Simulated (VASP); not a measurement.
Crystal: ZnO.

```xyz
2
Lattice="1.4332 -3.5271 0.0000 1.4332 3.5271 0.0000 0.0000 0.0000 2.8385" Properties=species:S:1:pos:R:3 pbc="T T T"
Zn    0.0000    0.0000    0.0000
O     1.4332    0.0000    1.4192
```

The cell was built by a generator and needn't be a form met in nature.

| Quantity | Value |
| --- | --- |
| Program | VASP 6.6.1 |
| Task | single point |
| Functional | PBE |
| Potentials or basis | VASP PAW PBE potentials, release 64 (Zn, O) |
| Cutoff | 520 eV |
| k mesh | 10 × 10 × 9 |
| Occupations | fermi-dirac, width 0.05 eV |
| Spin | no spin polarisation |

On this cell: pressure 0.9 GPa; largest force under 0.003 eV/Å; band gap on the k mesh none (metal or under the smearing width).

The same run follows on a disturbed copy (atoms moved at random, drawn with an rms of 0.05 Å):

```
CELL_PARAMETERS angstrom
1.43323 -3.52708 0.00000
1.43323 3.52708 0.00000
0.00000 0.00000 2.83849
ATOMIC_POSITIONS crystal
Zn 0.00982 0.01891 0.99407
O 0.49656 0.49905 0.50747
```

Task: What does the disturbed cell give?

Result: The energy (extrapolated to zero smearing) moves by +7.8 meV/atom; pressure 1.3 GPa; largest force 0.509 eV/Å; band gap on the k mesh none (metal or under the smearing width).

Forces on the atoms (eV/Å):
```
Zn  -0.401 -0.032  0.311
O    0.401  0.032 -0.311
```

Stress tensor (GPa, compression positive):
```
 1.91 -0.05 -0.66
-0.05 -0.06  0.04
-0.66  0.04  1.98
```

Run times: of two timed runs behind this (PBE single point; inputs of 2 atoms), the shorter took 27 s of wall time and the longer 85 s, on one MPI rank of Intel Xeon 6975P-C (Granite Rapids). Launch command: `mpirun -np 1 vasp_std > vasp.out`. The hosts were shared, so the times are rough.
